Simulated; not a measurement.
## Li2HfF6: reading a single point

```xyz
9
Lattice="2.5316 4.2592 0.0198 -2.4861 4.2330 0.0602 -0.0378 0.0431 4.4480" Properties=species:S:1:pos:R:3 pbc="T T T"
Hf    2.4627    4.2642    0.0847
Li    0.0267    2.8596    2.2833
Li    0.0165    5.7042    2.2679
F    -0.7337    1.4367    1.0886
F     1.6767    2.8586    1.0762
F    -0.7984    4.3013    1.1724
F     0.8698    4.3414    3.2316
F    -1.7286    5.5391    3.3312
F    -1.6950    2.9876    3.3154
```

Single point with LDA, no spin polarisation. Cutoff 420 eV, PAW datasets, 4×4×4 (shifted by 0.5, 0, 0 steps) k mesh, fermi-dirac filling (width 0.1 eV).

Problem. What does the stress say?

Solution. The pressure is 3.1 GPa (compression positive), so with the atoms held at these fractions the cell would first expand; the forces are large, so a full relaxation may end otherwise. The principal stresses -4.4, 5.2, 8.5 GPa differ, so its shape would change too.

Problem. What is the band gap?

Solution. The gap on the k mesh is 7.55 eV; the mesh may miss the band edges, so the true gap of this level can be smaller.

Problem. What do density and ELF say about some of the short contacts?

Solution. Li–F at 1.87 Å: least valence density 0.20 e/Å³ and ELF 0.04 there, a closed-shell (ionic or weak) contact. Hf–F at 1.88 Å: least valence density 1.11 e/Å³ and ELF 0.24 there. These are pseudo-fields; inside the PAW spheres they differ from the all-electron ones.

Problem. Which atom feels the largest force, and which way?

Solution. The largest is on Hf1: 2.72 eV/Å, components (1.89, -0.22, -1.95). It makes 134° with the line to a nearest neighbour, F4 at 1.88 Å.

Problem. What is the character of the valence top and the conduction bottom?

Solution. Within 0.7 eV of the edges, the states project mainly on F p (99 %) below the gap and on Hf d (78 %) and F p (16 %) above it.

Origin: a known structure type with other elements, at an estimated volume, so it need not be a known compound. Caveats: an odd or shifted mesh can miss the band edges, so this level's true gap may be smaller; atoms or cell far from equilibrium.

Run time, from a saved density: 17 s on 1 thread of Intel(R) Xeon(R) Platinum 8375C CPU @ 2.90GHz (Ice Lake), with other jobs on the host, peak memory 0.44 GiB. The time holds forces, stress, DOS, ELF.
